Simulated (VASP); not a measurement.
# HfO2 (Fm-3m) in VASP: notebook

The runs below take HfO2 through single point, with PBE, PBEsol.

Program: VASP 6.6.1. These are calculated values, not measurements. Logs are shortened: lines on timing, memory, paths and dates and some standing lists are left out, and cuts for length are marked.

## (1) The crystal as given

It takes space group Fm-3m (No. 225, cubic). The conventional cell has a = 5.200 Å, b = 5.200 Å, c = 5.200 Å, α = 90.00°, β = 90.00°, γ = 90.00°. Hf (site symmetry m-3m) is surrounded by 8 O at 2.25 Å. Around O (site symmetry -43m) lie 4 Hf at 2.25 Å.

The cell was built by a generator and needn't be a form met in nature.

## (2) Single point, PBE

INCAR

```
PREC = Accurate
ENCUT = 700
EDIFF = 1E-6
ISMEAR = 0
SIGMA = 0.05
LREAL = False
LASPH = True
NELM = 100
ALGO = Fast
ISIF = 2
LWAVE = False
LCHARG = False
GGA = PE
```

KPOINTS

```
Automatic mesh
0
Gamma
  6 6 6
```

POSCAR

```
HfO2
1.0
    0.0000000000      2.6000000000      2.6000000000
    2.6000000000      0.0000000000      2.6000000000
    2.6000000000      2.6000000000      0.0000000000
Hf O
1 2
Direct
    0.0000000000      0.0000000000      0.0000000000
    0.2500000000      0.2500000000      0.2500000000
    0.7500000000      0.7500000000      0.7500000000
```

Potentials or basis: VASP PAW PBE potentials, release 64 (Hf_pv, O).

On the command line:

```bash
$ cat potpaw_PBE.64/Hf_pv/POTCAR potpaw_PBE.64/O/POTCAR > POTCAR
$ mpirun -np 1 vasp_std > vasp.out
```

OUTCAR:

```text
PREC = Accurate
   ENCUT = 700
   EDIFF = 1E-6
   ISMEAR = 0
   LREAL = False
   LASPH = True
   NELM = 100
   ISIF = 2
   GGA = PE

 ion  position               nearest neighbor table
   1  0.000  0.000  0.000-   3 2.25   3 2.25   3 2.25   2 2.25   3 2.25   2 2.25   2 2.25   2 2.25

   2  0.250  0.250  0.250-   1 2.25   1 2.25   1 2.25   1 2.25
   3  0.750  0.750  0.750-   1 2.25   1 2.25   1 2.25   1 2.25

  LATTYP: Found a face centered cubic cell.
 ALAT       =     5.2000000000

  Lattice vectors:

 A1 = (   0.0000000000,   2.6000000000,   2.6000000000)
 A2 = (   2.6000000000,   0.0000000000,   2.6000000000)
 A3 = (   2.6000000000,   2.6000000000,   0.0000000000)

Analysis of symmetry for initial positions (statically):
=====================================================================
 Subroutine PRICEL returns:
 Original cell was already a primitive cell.

 Routine SETGRP: Setting up the symmetry group for a
 face centered cubic supercell.

 Subroutine GETGRP returns: Found 48 space group operations
 (whereof 48 operations were pure point group operations)
 out of a pool of 48 trial point group operations.

The static configuration has the point symmetry O_h .

Analysis of symmetry for dynamics (positions and initial velocities):
=====================================================================
 Subroutine PRICEL returns:
 Original cell was already a primitive cell.

 Routine SETGRP: Setting up the symmetry group for a
 face centered cubic supercell.

 Subroutine GETGRP returns: Found 48 space group operations
 (whereof 48 operations were pure point group operations)
 out of a pool of 48 trial point group operations.

The dynamic configuration has the point symmetry O_h .

 Subroutine INISYM returns: Found 48 space group operations
 (whereof 48 operations are pure point group operations),
 and found     1 'primitive' translations

----------------------------------------------------------------------------------------

                                     Primitive cell

  volume of cell :      35.1520

  direct lattice vectors                    reciprocal lattice vectors
     0.000000000  2.600000000  2.600000000    -0.192307692  0.192307692  0.192307692
     2.600000000  0.000000000  2.600000000     0.192307692 -0.192307692  0.192307692
     2.600000000  2.600000000  0.000000000     0.192307692  0.192307692 -0.192307692

  length of vectors
     3.676955262  3.676955262  3.676955262     0.333086694  0.333086694  0.333086694

[... 85 lines left out ...]
   NUPDOWN=      -1.0000    fix difference up-down
   EMIN   =  10.00;   EMAX   =-10.00  energy-range for DOS
   EFERMI =   0.00;   METHOD = LEGACY
   ISMEAR =     0;   SIGMA  =   0.05  broadening in eV -4-tet -1-fermi 0-gaus
   EFERMI_NEDOS =   21; number of points for ismear=-14 and -15
   IALGO  =     68    algorithm
   IMIX   =      4    mixing-type and parameters
     AMIX     =   0.40;   BMIX     =  1.00
     AMIX_MAG =   1.60;   BMIX_MAG =  1.00
  volume/ion in A,a.u.               =      11.72        79.07
  Fermi-wavevector in a.u.,A,eV,Ry     =   1.400336  2.646252 26.680236  1.960942
  Thomas-Fermi vector in A             =   2.523307
   LORBIT       =      0    0 simple, 1 ext, 2 COOP (PROOUT), +10 PAW based schemes
   GGA     = PE    functional components
   LHFCALC =     F    Hartree Fock is set to
   AEXX    =    0.0000 exact exchange contribution
   IVDW    =     0    specifies the selected vdW correction
   LEPSILON=     F    determine dielectric tensor
   LRPA    =     F    only Hartree local field effects (RPA)
 non-spin polarized calculation
 RMM-DIIS sequential band-by-band and
 Gauss-broadening in eV      SIGMA  =   0.05
  energy-cutoff  :      700.00
  volume of cell :       35.15
 maximum number of plane-waves:      1492
   NGX = 15   NGY = 15   NGZ = 15

 number of electron      22.0000001 magnetization

 Free energy of the ion-electron system (eV)
  ---------------------------------------------------
  ext. energy  EPLUGINS =         0.00000000
  ---------------------------------------------------
  free energy    TOTEN  =       -30.12908042 eV

  energy without entropy =      -30.12908042  energy(sigma->0) =      -30.12908042

 E-fermi :   3.8972     XC(G=0): -11.4368

 val. band max:        3.6443724184   @ k =   0.5000   0.5000   0.0000
 cond. band min:       7.2408418722   @ k =   0.5000   0.5000   0.0000
 fundamental gap:      3.5964694537
 Fermi energy:         3.8972140184

 k-point     1 :       0.0000    0.0000    0.0000
  band No.  band energies     occupation
      1     -26.3977      2.00000
      2     -26.3977      2.00000
      3     -26.3977      2.00000
      4     -14.6249      2.00000
      5     -11.9606      2.00000
      6      -1.2489      2.00000
      7      -1.2489      2.00000
      8      -1.2489      2.00000
      9       3.0732      2.00000
     10       3.0732      2.00000
     11       3.0732      2.00000
     12       7.3342      0.00000
     13       7.3343      0.00000
     14       8.8805      0.00000
[... 257 lines left out ...]
      2     -26.5433      2.00000
      3     -26.4856      2.00000
      4     -12.9955      2.00000
      5     -12.8943      2.00000
      6      -1.8036      2.00000
      7      -0.4672      2.00000
      8       0.7949      2.00000
      9       1.7292      2.00000
     10       2.3301      2.00000
     11       3.5086      2.00000
     12       7.8491      0.00000
     13       8.6151      0.00000
     14       9.7995      0.00000
     15      10.4757      0.00000

------------------------ aborting loop because EDIFF is reached ----------------------------------------

  FORCE on cell =-STRESS in cart. coord.  units (eV):
  Direction    XX          YY          ZZ          XY          YZ          ZX
  --------------------------------------------------------------------------------------
  -------------------------------------------------------------------------------------
  Total       -3.5747223     -3.5747223     -3.5747223      0.0000000      0.0000000     -0.0000000
  in kB     -162.9306746   -162.9306746   -162.9306746      0.0000000      0.0000000     -0.0000000
  external PRESSURE =    -162.9306746 kB  Pullay stress =       0.0000000 kB

 VOLUME and BASIS-vectors are now :
 -----------------------------------------------------------------------------
  energy-cutoff  :      700.00
  volume of cell :       35.15
      direct lattice vectors                 reciprocal lattice vectors
     0.000000000  2.600000000  2.600000000    -0.192307692  0.192307692  0.192307692
     2.600000000  0.000000000  2.600000000     0.192307692 -0.192307692  0.192307692
     2.600000000  2.600000000  0.000000000     0.192307692  0.192307692 -0.192307692

 POSITION                                       TOTAL-FORCE (eV/Angst)
 -----------------------------------------------------------------------------------
      0.00000      0.00000      0.00000         0.000000     -0.000000      0.000000
      1.30000      1.30000      1.30000         0.000000      0.000000      0.000000
      3.90000      3.90000      3.90000        -0.000000      0.000000     -0.000000
 -----------------------------------------------------------------------------------
    total drift:                                0.000000     -0.000000      0.000000

  FREE ENERGIE OF THE ION-ELECTRON SYSTEM (eV)
  ---------------------------------------------------
  free  energy   TOTEN  =       -30.1290804152 eV

  energy  without entropy=      -30.1290804152  energy(sigma->0) =      -30.12908042
```

OSZICAR:

```text
N       E                     dE             d eps       ncg     rms          rms(c)
DAV:   1     0.115339450725E+03    0.11534E+03   -0.15266E+04   480   0.182E+03
DAV:   2    -0.311974024113E+02   -0.14654E+03   -0.14193E+03   613   0.351E+02
DAV:   3    -0.360431918935E+02   -0.48458E+01   -0.48405E+01   627   0.605E+01
DAV:   4    -0.360706853704E+02   -0.27493E-01   -0.27488E-01   599   0.509E+00
DAV:   5    -0.360709260734E+02   -0.24070E-03   -0.24069E-03   634   0.430E-01    0.408E+01
RMM:   6    -0.300575953824E+02    0.60133E+01   -0.23613E+01   497   0.300E+01    0.320E+01
RMM:   7    -0.301384701137E+02   -0.80875E-01   -0.34408E+00   527   0.105E+01    0.252E+01
RMM:   8    -0.301620688352E+02   -0.23599E-01   -0.75113E-01   524   0.766E+00    0.299E+00
RMM:   9    -0.301324531824E+02    0.29616E-01   -0.32619E-01   537   0.369E+00    0.201E+00
RMM:  10    -0.301302057164E+02    0.22475E-02   -0.29225E-02   545   0.112E+00    0.159E+00
RMM:  11    -0.301291359209E+02    0.10698E-02   -0.79267E-03   528   0.613E-01    0.402E-01
RMM:  12    -0.301290920912E+02    0.43830E-04   -0.15770E-03   554   0.233E-01    0.823E-02
RMM:  13    -0.301290787499E+02    0.13341E-04   -0.24589E-04   564   0.957E-02    0.261E-02
RMM:  14    -0.301290822198E+02   -0.34699E-05   -0.45511E-05   572   0.458E-02    0.673E-02
RMM:  15    -0.301290801130E+02    0.21068E-05   -0.11952E-05   509   0.227E-02    0.738E-03
RMM:  16    -0.301290804152E+02   -0.30220E-06   -0.18780E-06   399   0.901E-03
   1 F= -.30129080E+02 E0= -.30129080E+02  d E =-.307241E-14
```

It took 13 s on 1 thread of Intel Xeon Platinum 8259CL at 2.50GHz (Skylake/Cascade Lake), shared host; peak memory 0.18 GiB.

What came out:

- Free energy: -30.1291 eV
- Pressure: -16.3 GPa
- Band gap on the k mesh: 3.60 eV, direct

Levels at points of the mesh, in eV from the valence-band top:
```
           k point  band 9  band 10  band 11  band 12  band 13  band 14
(0.00, 0.00, 0.00)   -0.57    -0.57    -0.57     3.69     3.69     5.24
(0.50, 0.00, 0.00)   -2.56    -1.74    -1.74     4.32     4.32     6.29
(0.50, 0.50, 0.00)   -1.41    -1.41     0.00     3.60     5.10     5.96
```

Caveat: so large a pressure means that the cell lies far from this level's equilibrium, or that cutoff or potentials fall short; spin-orbit coupling is left out, which moves the levels of the heavy elements. Expect the measured gap to be larger: semilocal functionals such as PBE lack the derivative discontinuity.

## (3) Single point, PBEsol

Changes to INCAR since step 2:

```diff
@@ -12,2 +12,2 @@
 LCHARG = False
-GGA = PE
+GGA = PS
```

KPOINTS is that of step 2.

POSCAR is that of step 2.

Potentials or basis: VASP PAW PBE potentials, release 64 (Hf_pv, O).

On the command line:

```bash
$ cat potpaw_PBE.64/Hf_pv/POTCAR potpaw_PBE.64/O/POTCAR > POTCAR
$ mpirun -np 1 vasp_std > vasp.out
```

It took 13 s on 1 thread of Intel Xeon Platinum 8259CL at 2.50GHz (Skylake/Cascade Lake), shared host; peak memory 0.18 GiB.

Results (log left out):

```
Free energy            : -31.3755 eV
Pressure               : -23.1 GPa
Band gap on the k mesh : 3.48 eV, direct
```

Levels at points of the mesh, in eV from the valence-band top:
```tsv
k point	band 8	band 9	band 10	band 11	band 12	band 13	band 14	band 15
(0.00, 0.00, 0.00)	-4.95	-0.58	-0.58	-0.58	3.60	3.60	5.05	9.49
(0.50, 0.00, 0.00)	-2.97	-2.61	-1.76	-1.76	4.25	4.25	6.26	8.59
(0.50, 0.50, 0.00)	-3.32	-1.42	-1.42	0.00	3.48	5.04	5.93	7.48
```

Caveat: so large a pressure means that the cell lies far from this level's equilibrium, or that cutoff or potentials fall short; the potentials were made for another functional, which shifts forces and pressure; spin-orbit coupling is left out, which moves the levels of the heavy elements.
